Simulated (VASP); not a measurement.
# Cs2SnBr6 (Fm-3m) in VASP: single point with PBEsol

Aim: the single point of Cs2SnBr6 with PBEsol.

Everything below comes from runs of VASP 6.6.1. Logs are shortened: lines on timing, memory, paths and dates and some standing lists are left out, and cuts for length are marked.

## 1. Starting point

It takes space group Fm-3m (No. 225, cubic). Conventional cell: a = 10.913 Å, b = 10.913 Å, c = 10.913 Å, α = 90.00°, β = 90.00°, γ = 90.00°. Cs (site symmetry -43m) has 12 Br at 3.86 Å as nearest neighbours. Sn (site symmetry m-3m) is surrounded by 6 Br at 2.63 Å. Br (site symmetry 4mm) is surrounded by 1 Sn at 2.63 Å.

The cell was relaxed by an earlier calculation.

## 2. Single point, PBEsol

INCAR reads:

```
  PREC = Accurate
  ENCUT = 520
  EDIFF = 1E-7
  ISMEAR = -1
  SIGMA = 0.02
  LREAL = False
  LASPH = True
  NELM = 100
  ALGO = Fast
  ISIF = 2
  LWAVE = False
  LCHARG = False
  GGA = PS
  NBANDS = 47
```

KPOINTS reads:

```
regular mesh
0
Gamma
  5 5 5
```

POSCAR reads:

```
Cs2SnBr6
1.0
    0.0000000000      5.4562737742      5.4562737742
    5.4562737742      0.0000000000      5.4562737742
    5.4562737742      5.4562737742      0.0000000000
Cs Sn Br
2 1 6
Direct
    0.7500000000      0.7500000000      0.7500000000
    0.2500000000      0.2500000000      0.2500000000
    0.0000000000      0.0000000000      0.0000000000
    0.2406016620      0.2406016620      0.7593983380
    0.7593983380      0.7593983380      0.2406016620
    0.7593983380      0.2406016620      0.2406016620
    0.2406016620      0.7593983380      0.2406016620
    0.2406016620      0.7593983380      0.7593983380
    0.7593983380      0.2406016620      0.7593983380
```

Potentials or basis: VASP PAW PBE potentials, release 64 (Cs_sv, Sn_d, Br).

The run is started by

```console
$ cat potpaw_PBE.64/Cs_sv/POTCAR potpaw_PBE.64/Sn_d/POTCAR potpaw_PBE.64/Br/POTCAR > POTCAR
$ mpirun -np 1 vasp_std > vasp.out
```

OUTCAR:

```text
PREC = Accurate
   ENCUT = 520
   EDIFF = 1E-7
   ISMEAR = -1
   LREAL = False
   LASPH = True
   NELM = 100
   ISIF = 2
   GGA = PS

 ion  position               nearest neighbor table
   1  0.750  0.750  0.750-
   2  0.250  0.250  0.250-
   3  0.000  0.000  0.000-   4 2.63   5 2.63   6 2.63   7 2.63   8 2.63   9 2.63
   4  0.241  0.241  0.759-   3 2.63
   5  0.759  0.759  0.241-   3 2.63
   6  0.759  0.241  0.241-   3 2.63
   7  0.241  0.759  0.241-   3 2.63
   8  0.241  0.759  0.759-   3 2.63
   9  0.759  0.241  0.759-   3 2.63

  LATTYP: Found a face centered cubic cell.
 ALAT       =    10.9125475484

  Lattice vectors:

 A1 = (   0.0000000000,   5.4562737742,   5.4562737742)
 A2 = (   5.4562737742,   0.0000000000,   5.4562737742)
 A3 = (   5.4562737742,   5.4562737742,   0.0000000000)

Analysis of symmetry for initial positions (statically):
=====================================================================
 Subroutine PRICEL returns:
 Original cell was already a primitive cell.

 Routine SETGRP: Setting up the symmetry group for a
 face centered cubic supercell.

 Subroutine GETGRP returns: Found 48 space group operations
 (whereof 48 operations were pure point group operations)
 out of a pool of 48 trial point group operations.

The static configuration has the point symmetry O_h .

Analysis of symmetry for dynamics (positions and initial velocities):
=====================================================================
 Subroutine PRICEL returns:
 Original cell was already a primitive cell.

 Routine SETGRP: Setting up the symmetry group for a
 face centered cubic supercell.

 Subroutine GETGRP returns: Found 48 space group operations
 (whereof 48 operations were pure point group operations)
 out of a pool of 48 trial point group operations.

The dynamic configuration has the point symmetry O_h .

 Subroutine INISYM returns: Found 48 space group operations
 (whereof 48 operations are pure point group operations),
 and found     1 'primitive' translations

----------------------------------------------------------------------------------------

                                     Primitive cell

  volume of cell :     324.8766

  direct lattice vectors                    reciprocal lattice vectors
     0.000000000  5.456273774  5.456273774    -0.091637630  0.091637630  0.091637630
     5.456273774  0.000000000  5.456273774     0.091637630 -0.091637630  0.091637630
     5.456273774  5.456273774  0.000000000     0.091637630  0.091637630 -0.091637630

  length of vectors
     7.716336371  7.716336371  7.716336371     0.158721032  0.158721032  0.158721032

  position of ions in fractional coordinates (direct lattice)
     0.750000000  0.750000000  0.750000000
     0.250000000  0.250000000  0.250000000
     0.000000000  0.000000000  0.000000000
     0.240601662  0.240601662  0.759398338
     0.759398338  0.759398338  0.240601662
     0.759398338  0.240601662  0.240601662
     0.240601662  0.759398338  0.240601662
     0.240601662  0.759398338  0.759398338
     0.759398338  0.240601662  0.759398338

  ion indices of the primitive-cell ions
   primitive index   ion index
                 1           1
                 2           2
                 3           3
                 4           4
                 5           5
                 6           6
                 7           7
                 8           8
                 9           9

----------------------------------------------------------------------------------------

 KPOINTS: regular mesh

Automatic generation of k-mesh.
 Grid dimensions read from file:
 generate k-points for:    5    5    5

 Generating k-lattice:

  Cartesian coordinates                     Fractional coordinates (reciprocal lattice)
    -0.018327526  0.018327526  0.018327526     0.200000000  0.000000000  0.000000000
     0.018327526 -0.018327526  0.018327526     0.000000000  0.200000000  0.000000000
     0.018327526  0.018327526 -0.018327526     0.000000000  0.000000000  0.200000000

  Length of vectors
     0.031744206  0.031744206  0.031744206

  Shift w.r.t. Gamma in fractional coordinates (k-lattice)
     0.000000000  0.000000000  0.000000000

 Subroutine IBZKPT returns following result:
 ===========================================

 Found     10 irreducible k-points:

 Following reciprocal coordinates:
            Coordinates               Weight
  0.000000  0.000000  0.000000      1.000000
  0.200000  0.000000  0.000000      8.000000
  0.400000  0.000000  0.000000      8.000000
  0.200000  0.200000  0.000000      6.000000
  0.400000  0.200000  0.000000     24.000000
 -0.400000  0.200000  0.000000     24.000000
 -0.200000  0.200000  0.000000     12.000000
  0.400000  0.400000  0.000000      6.000000
 -0.400000  0.400000  0.000000     12.000000
 -0.400000  0.400000  0.200000     24.000000
   k-points           NKPTS =     10   k-points in BZ     NKDIM =     10   number of bands    NBANDS=     47
   number of dos      NEDOS =    301   number of ions     NIONS =      9
   total plane-waves  NPLWV = 216000
   dimension x,y,z NGX =    60 NGY =   60 NGZ =   60
   dimension x,y,z NGXF=   120 NGYF=  120 NGZF=  120
   ions per type =               2   1   6
   NGX,Y,Z   is equivalent  to a cutoff of  12.93, 12.93, 12.93 a.u.
   NGXF,Y,Z  is equivalent  to a cutoff of  25.85, 25.85, 25.85 a.u.
 SYSTEM =  unknown system
   PREC   = accura    normal or accurate (medium, high low for compatibility)
   ISTART =      0    job   : 0-new  1-cont  2-samecut
   ICHARG =      2    charge: 1-file 2-atom 10-const
   ISPIN  =      1    spin polarized calculation?
   LNONCOLLINEAR =      F non collinear calculations
   LSORBIT =      F    spin-orbit coupling
   LASPH  =      T    aspherical Exc in radial PAW
   ENCUT  =  520.0 eV  38.22 Ry    6.18 a.u.  14.35 14.35 14.35*2*pi/ulx,y,z
   NELM   =    100;   NELMIN=  2; NELMDL= -5     # of ELM steps
   EDIFF  = 0.1E-06   stopping-criterion for ELM
   LREAL  =      F    real-space projection
   EDIFFG = 0.1E-05   stopping-criterion for IOM
   NSW    =      0    number of steps for IOM
   IBRION =     -1    ionic relax: 0-MD 1-quasi-New 2-CG
   NFREE  =      0    steps in history (QN), initial steepest desc. (CG)
   ISIF   =      2    stress and relaxation
   ISYM   =      2    0-nonsym 1-usesym 2-fastsym
   POTIM  = 0.5000    time-step for ionic-motion
   TEBEG  =    0.0;   TEEND  =   0.0 temperature during run
   PSTRESS=    0.0 pullay stress
   NELECT =      74.0000    total number of electrons
   NUPDOWN=      -1.0000    fix difference up-down
   EMIN   =  10.00;   EMAX   =-10.00  energy-range for DOS
   EFERMI =   0.00;   METHOD = LEGACY
   ISMEAR =    -1;   SIGMA  =   0.02  broadening in eV -4-tet -1-fermi 0-gaus
   EFERMI_NEDOS =   21; number of points for ismear=-14 and -15
   IALGO  =     68    algorithm
   IMIX   =      4    mixing-type and parameters
     AMIX     =   0.40;   BMIX     =  1.00
     AMIX_MAG =   1.60;   BMIX_MAG =  1.00
  volume/ion in A,a.u.               =      36.10       243.60
  Fermi-wavevector in a.u.,A,eV,Ry     =   0.999799  1.889346 13.600350  0.999598
  Thomas-Fermi vector in A             =   2.132113
   LORBIT       =      0    0 simple, 1 ext, 2 COOP (PROOUT), +10 PAW based schemes
   GGA     = PS    functional components
   LHFCALC =     F    Hartree Fock is set to
   AEXX    =    0.0000 exact exchange contribution
   IVDW    =     0    specifies the selected vdW correction
   LEPSILON=     F    determine dielectric tensor
   LRPA    =     F    only Hartree local field effects (RPA)
 non-spin polarized calculation
 RMM-DIIS sequential band-by-band and
  energy-cutoff  :      520.00
  volume of cell :      324.88
 maximum number of plane-waves:      8801
 NGX is ok and might be reduce to    60
   NGX = 29   NGY = 29   NGZ = 29

 number of electron      73.9999986 magnetization

 Free energy of the ion-electron system (eV)
  ---------------------------------------------------
  ext. energy  EPLUGINS =         0.00000000
  ---------------------------------------------------
  free energy    TOTEN  =       -28.55705517 eV

  energy without entropy =      -28.55705517  energy(sigma->0) =      -28.55705517

 E-fermi :   0.3938     XC(G=0):  -8.2253

 val. band max:       -0.0747813831   @ k =   0.0000   0.0000   0.0000
 cond. band min:       1.2711425478   @ k =   0.0000   0.0000   0.0000
 fundamental gap:      1.3459239308
 Fermi energy:         0.3937916117

 k-point     1 :       0.0000    0.0000    0.0000
  band No.  band energies     occupation
      1     -20.8793      2.00000
      2     -20.8793      2.00000
      3     -20.7799      2.00000
      4     -20.7799      2.00000
      5     -20.7799      2.00000
      6     -19.5401      2.00000
[... 39 lines left out ...]
     46       6.3913      0.00000
     47       6.3913      0.00000

 k-point     2 :       0.2000    0.0000    0.0000
  band No.  band energies     occupation
      1     -20.8793      2.00000
      2     -20.8793      2.00000
      3     -20.7799      2.00000
      4     -20.7799      2.00000
      5     -20.7799      2.00000
      6     -19.5388      2.00000
[... 39 lines left out ...]
     46       6.6652      0.00000
     47       6.7049      0.00000

 k-point     3 :       0.4000    0.0000    0.0000
  band No.  band energies     occupation
      1     -20.8794      2.00000
      2     -20.8794      2.00000
      3     -20.7799      2.00000
      4     -20.7799      2.00000
      5     -20.7799      2.00000
      6     -19.5356      2.00000
[... 339 lines left out ...]
     46       7.2503      0.00000
     47       7.5058      0.00000

 k-point    10 :      -0.4000    0.4000    0.2000
  band No.  band energies     occupation
      1     -20.8794      2.00000
      2     -20.8793      2.00000
      3     -20.7799      2.00000
      4     -20.7799      2.00000
      5     -20.7798      2.00000
      6     -19.5345      2.00000
[... 39 lines left out ...]
     46       7.2113      0.00000
     47       7.2591      0.00000

------------------------ aborting loop because EDIFF is reached ----------------------------------------

  FORCE on cell =-STRESS in cart. coord.  units (eV):
  Direction    XX          YY          ZZ          XY          YZ          ZX
  --------------------------------------------------------------------------------------
  -------------------------------------------------------------------------------------
  Total       -0.5366919     -0.5366919     -0.5366919     -0.0000000      0.0000000     -0.0000000
  in kB       -2.6467759     -2.6467759     -2.6467759     -0.0000000      0.0000000     -0.0000000
  external PRESSURE =      -2.6467759 kB  Pullay stress =       0.0000000 kB

 VOLUME and BASIS-vectors are now :
 -----------------------------------------------------------------------------
  energy-cutoff  :      520.00
  volume of cell :      324.88
      direct lattice vectors                 reciprocal lattice vectors
     0.000000000  5.456273774  5.456273774    -0.091637630  0.091637630  0.091637630
     5.456273774  0.000000000  5.456273774     0.091637630 -0.091637630  0.091637630
     5.456273774  5.456273774  0.000000000     0.091637630  0.091637630 -0.091637630

 POSITION                                       TOTAL-FORCE (eV/Angst)
 -----------------------------------------------------------------------------------
      8.18441      8.18441      8.18441         0.000000      0.000000      0.000000
      2.72814      2.72814      2.72814        -0.000000      0.000000      0.000000
      0.00000      0.00000      0.00000        -0.000000      0.000000      0.000000
      5.45627      5.45627      2.62558        -0.000000      0.000000      0.006191
      5.45627      5.45627      8.28697        -0.000000      0.000000     -0.006191
      2.62558      5.45627      5.45627         0.006191      0.000000      0.000000
      5.45627      2.62558      5.45627        -0.000000      0.006191      0.000000
      8.28697      5.45627      5.45627        -0.006191      0.000000      0.000000
      5.45627      8.28697      5.45627        -0.000000     -0.006191      0.000000
 -----------------------------------------------------------------------------------
    total drift:                               -0.000000     -0.000000     -0.000000

  FREE ENERGIE OF THE ION-ELECTRON SYSTEM (eV)
  ---------------------------------------------------
  free  energy   TOTEN  =       -28.5570551668 eV

  energy  without entropy=      -28.5570551668  energy(sigma->0) =      -28.55705517
```

Wall time 6.1 min (1 thread of Intel Xeon Platinum 8488C (Sapphire Rapids), shared host); peak memory 0.56 GiB.

Results:

```yaml
Free_energy: -28.5571 eV
Pressure: -0.3 GPa
Largest_force: 0.006 eV/Å
Band_gap_on_the_k_mesh: 1.35 eV, direct
```

Forces on the atoms (eV/Å):
```
Cs   0.000  0.000  0.000
Cs   0.000  0.000  0.000
Sn   0.000  0.000  0.000
Br   0.000  0.000  0.006
Br   0.000  0.000 -0.006
Br   0.006  0.000  0.000
Br   0.000  0.006  0.000
Br  -0.006  0.000  0.000
Br   0.000 -0.006  0.000
```

Levels at points of the mesh, in eV from the valence-band top:
```tsv
k point	band 34	band 35	band 36	band 37	band 38	band 39	band 40	band 41
(0.00, 0.00, 0.00)	-0.41	0.00	0.00	0.00	1.35	4.94	5.14	5.14
```

Caveat: the PAW data sets were made with another functional, which shifts forces and pressure a little; spin-orbit coupling is left out, which moves the levels of the heavy elements; an odd mesh through Γ misses points on the zone boundary, where band edges often lie. Expect the measured gap to be larger: semilocal functionals such as PBEsol lack the derivative discontinuity.
